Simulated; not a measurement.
# Structure relaxation of Os2Ru

These are results of DFT PBE, scalar-relativistic, plane waves, PAW, not measurements.

The start puts Os2Ru on the cubic Laves (C15) structure type (Fd-3m, No. 227), with Ru in place of Mg, Os in place of Cu, at a guessed volume.

The final relaxation ran on this input, with the default PAW datasets:

```yaml
crystal:
  lattice:
    - [0.0, 3.5820886836, 3.5820886836]
    - [3.5820886836, 0.0, 3.5820886836]
    - [3.5820886836, 3.5820886836, 0.0]
  atoms:
    - { symbol: Ru, position: [0.5, 0.5, 0.5] }
    - { symbol: Ru, position: [0.75, 0.75, 0.75] }
    - { symbol: Os, position: [0.125, 0.125, 0.125] }
    - { symbol: Os, position: [0.625, 0.125, 0.125] }
    - { symbol: Os, position: [0.125, 0.125, 0.625] }
    - { symbol: Os, position: [0.125, 0.625, 0.125] }
basis:
  ecutwfc: 420
kpoints:
  mp_grid: { grid: [10, 10, 10] }
hamiltonian:
  xc: pbe
scf:
  occupations: { method: gaussian, width: 0.1 }
output:
  forces: true
  stress: true
  eigenvalues: true
relax:
  adjacent_minimum: "off"
  f_tol: 0.01
  max_steps: 80
  cell: { stress_tol: 0.05 }
```

Launched as:

```bash
dft run input.yaml --threads 1 --pin off --max-ram 2560MiB --backend cpu --events-out ev --progress --plain --runs-dir out
```

Time: 52 s on 1 thread of Intel(R) Xeon(R) Platinum 8488C (Sapphire Rapids), with other jobs on the host, peak memory 0.54 GiB.

The program printed at the end:

```
SCF converged after 7 iterations
Free energy (F): -57290.845108 eV
Harris-Foulkes:  -57290.845108 eV  (|F-HF|=7.28e-12)
Internal energy: -57290.786294 eV  (E = F + TS)
E sigma→0 (E₀):  -57290.815701 eV
Entropy (-TS):   -0.058814 eV (-9.802 meV/atom)
Fermi energy:    22.545485 eV
--- Per-component energies (eV) ---
  E_band       = -616.733979
  E_kinetic    = 3270.381475
  E_local      = -6549.056104  (includes V_loc(G=0)·N_el)
  E_nonlocal   = 683.849366
  E_hartree    = 2434.556027
  E_xc         = -1442.739706
  E_vxc        = -1607.565971  (∫ρ·V_xc dr)
  E_paw        = -42970.500772  (= ΣΔE_a)
  E_vpaw       = -1283.454204  (= ΣTr[D̂ρ^β])
  E_aug_tail   = -0.000596  (compensation charges beyond the density's cutoff)
  E_ewald      = -12717.275984
  E_smearing   = -0.058814  (= −TS)
  E_closure    = 0.000000  (closes the sum)
  Σ components = -57290.845108   (vs F -57290.845108, Δ=0.00e0)
--- Forces (eV/Å), atoms counted from 1 ---
  atom   1  Ru     0.00000000     0.00000000     0.00000000
  atom   2  Ru     0.00000000     0.00000000     0.00000000
  atom   3  Os     0.00000000     0.00000000     0.00000000
  atom   4  Os     0.00000000     0.00000000     0.00000000
  atom   5  Os     0.00000000     0.00000000     0.00000000
  atom   6  Os     0.00000000     0.00000000     0.00000000
  max |Σ_I F_I| component: 9.25e-18 eV/Å
--- Stress (GPa, compression-positive) ---
       -0.001960       0.000000       0.000000
        0.000000      -0.001960       0.000000
        0.000000       0.000000      -0.001960
  P = ⅓ Tr σ = -0.0020 GPa (-0.020 kbar)
--- Relaxed structure (3 steps of the walk, 2 accepted, 1 SCFs on fresh bases) ---
  F+E_penalty+E_count = -57290.84510782 eV   max|allowed force component| = 1.735e-17 eV/Å   (the final SCF, on the basis selected at the relaxed cell)
  cell:  # Å, volume = 92.0063 Å³
    - [0.000000, 3.583129, 3.583129]
    - [3.583129, 0.000000, 3.583129]
    - [3.583129, 3.583129, 0.000000]
  atoms:
    - { symbol: Ru, position: [0.5, 0.5, 0.5] }
    - { symbol: Ru, position: [0.750000, 0.750000, 0.750000] }
    - { symbol: Os, position: [0.125, 0.125, 0.125] }
    - { symbol: Os, position: [0.625000, 0.125, 0.125000] }
    - { symbol: Os, position: [0.125, 0.125, 0.625000] }
    - { symbol: Os, position: [0.125, 0.625000, 0.125000] }
```

Total energies depend on the potentials used, so only differences within one code and one set of settings carry meaning.

The result has space group Fd-3m (No. 227). Ru is coordinated by 12 Os at 2.97 Å and 4 Ru at 3.10 Å; around Os lie 6 Os at 2.53 Å and 6 Ru at 2.97 Å.

Against the elements it lies at 0.79 eV/atom. Energies over the elements count from the elements' standard structures at the same level, with no empirical corrections.

The k mesh leaves about 4 meV/atom of noise in metals. Spin–orbit coupling is left out.

A later test with randomly moved atoms lowered the energy by 800 meV/atom on a coarse mesh, so it isn't stable against such moves and is likely a saddle point held by symmetry.